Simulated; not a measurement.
## InPd: settings compared

The command:

```bash
dft run input.yaml --threads 1 --pin off --max-ram 2560MiB --backend cpu --events-out ev --progress --plain --runs-dir out
```

input.yaml:

```yaml
crystal:
  lattice:
    - [5.01884289, 0.0, 0.0]
    - [0.0, 4.0920647, 0.0]
    - [0.0, 0.0, 7.60861133]
  atoms:
    - { symbol: In, position: [0.25, 0.5, 0.18132] }
    - { symbol: In, position: [0.75, 0.5, 0.81868] }
    - { symbol: Pd, position: [0.25, 0.0, 0.41838] }
    - { symbol: Pd, position: [0.75, 0.0, 0.58162] }
    - { symbol: In, position: [0.25, 0.0, 0.75927] }
    - { symbol: In, position: [0.75, 0.0, 0.24073] }
    - { symbol: Pd, position: [0.0, 0.5, 0.5] }
    - { symbol: Pd, position: [0.5, 0.5, 0.5] }
  symmetry: { tolerance: 0.0003 }
kpoints:
  mp_grid: { grid: [4, 5, 3], shift: [0, 0, 0] }
magnetization:
  spin_polarized: false
scf:
  occupations: { method: fermi_dirac, width: 0.0548 }
hamiltonian:
  pseudopotentials: { kind: paw }
  xc: pbe
basis:
  ecutwfc: 420
output:
  forces: true
  stress: true
  eigenvalues: true
  write_density: true
  write_potential: true
  elf: true
  volumetric_format: npy
```

Origin of the cell: a known structure type with other elements, at an estimated volume, so it need not be a known compound.

Output of this run (shortened):

```
SCF iter   1: F=—  HF=-50281.700552 eV  Δρ=4.50e-3  dr2=6.29e-2  defer=12
SCF iter   2: F=—  HF=-50281.697569 eV  Δρ=2.35e-3  dr2=2.38e-2  defer=44
SCF iter   3: F=—  HF=-50281.695465 eV  Δρ=5.68e-4  dr2=2.50e-3  defer=44
SCF iter   4: F=—  HF=-50281.695103 eV  Δρ=2.42e-4  dr2=3.54e-4  defer=44
SCF iter   5: F=—  HF=-50281.695068 eV  Δρ=1.02e-4  dr2=3.13e-5  defer=44
SCF iter   6: F=—  HF=-50281.695119 eV  Δρ=3.97e-5  dr2=5.05e-6  defer=44
SCF iter   7: F=—  HF=-50281.695119 eV  Δρ=1.24e-5  dr2=3.21e-7  defer=44
SCF iter   8: F=-50281.695119 eV  HF=-50281.695119 eV  Δρ=4.88e-6  dr2=4.95e-8
SCF 1 converged in 8 iterations: F = -50281.695119 eV  dr2 = 4.95e-8
SCF converged after 8 iterations
Free energy (F): -50281.695119 eV
Harris-Foulkes:  -50281.695119 eV  (|F-HF|=2.05e-8)
Internal energy: -50281.661790 eV  (E = F + TS)
E sigma→0 (E₀):  -50281.678454 eV
Entropy (-TS):   -0.033329 eV (-4.166 meV/atom)
Fermi energy:    14.730778 eV
--- Per-component energies (eV) ---
  E_band       = -846.405370
  E_kinetic    = 3055.279093
  E_local      = -20091.812006  (includes V_loc(G=0)·N_el)
  E_nonlocal   = 2336.531262
  E_hartree    = 8821.955783
  E_xc         = -1548.550797
  E_vxc        = -1260.451805  (∫ρ·V_xc dr)
  E_paw        = -31619.768171  (= ΣΔE_a)
  E_vpaw       = -2529.885272  (= ΣTr[D̂ρ^β])
  E_aug_tail   = 0.000924  (compensation charges beyond the density's cutoff)
  E_ewald      = -11235.297878
  E_smearing   = -0.033329  (= −TS)
  Σ components = -50281.695119   (vs F -50281.695119, Δ=0.00e0)
--- Forces (eV/Å), atoms counted from 1 ---
  atom   1  In    -0.000000     0.000000    -2.054913
  atom   2  In     0.000000     0.000000     2.054913
  atom   3  Pd     0.000000     0.000000    -3.056808
  atom   4  Pd    -0.000000     0.000000     3.056808
  atom   5  In     0.000000     0.000000     1.349329
  atom   6  In    -0.000000     0.000000    -1.349329
  atom   7  Pd     0.000000    -0.000000    -0.000000
  atom   8  Pd     0.000000    -0.000000     0.000000
  max |Σ_I F_I| component: 2.22e-16 eV/Å
--- Stress (GPa, compression-positive) ---
       23.824693       0.000000      -0.000000
        0.000000      32.078714      -0.000000
       -0.000000      -0.000000      13.435035
  P = ⅓ Tr σ = 23.1128 GPa (231.128 kbar)
```

The same input was run again with these changes:

1. `scf.occupations.width` 0.0548 → default; `scf.occupations.method` fermi_dirac → tetrahedron
2. `scf.eigensolver.kind` default → davidson
3. `scf.initial_density.chi_scale` default → 0.1; typed moments: none
4. `hamiltonian.pseudopotentials` { kind: paw } → { kind: nc }

```
 run        end  SCF iterations  P (GPa)  max force component (eV/Å)  moment (μB)  ΔE(σ→0) (meV/atom)
base  converged               8    23.11                       3.057            –                   0
   1  converged               9    23.27                       3.057            –               -0.04
   2  converged               8    23.11                       3.057            –                0.00
   3  converged              12    23.11                       3.057            –                0.00
   4  converged              13    18.70                       2.441            –                   –
```

Energies are compared only where functional, datasets, charge and starting cell are the same.

Caveats of the base run: the k mesh is coarse if the cell is a metal.

Run 1: forces and stress under tetrahedra may miss the slope of the energy.
Run 4: the cutoff lies below the datasets' advice.

Time of the base run: 31 s of wall time on 1 CPU thread(s) of a shared host, from the program's own first density.
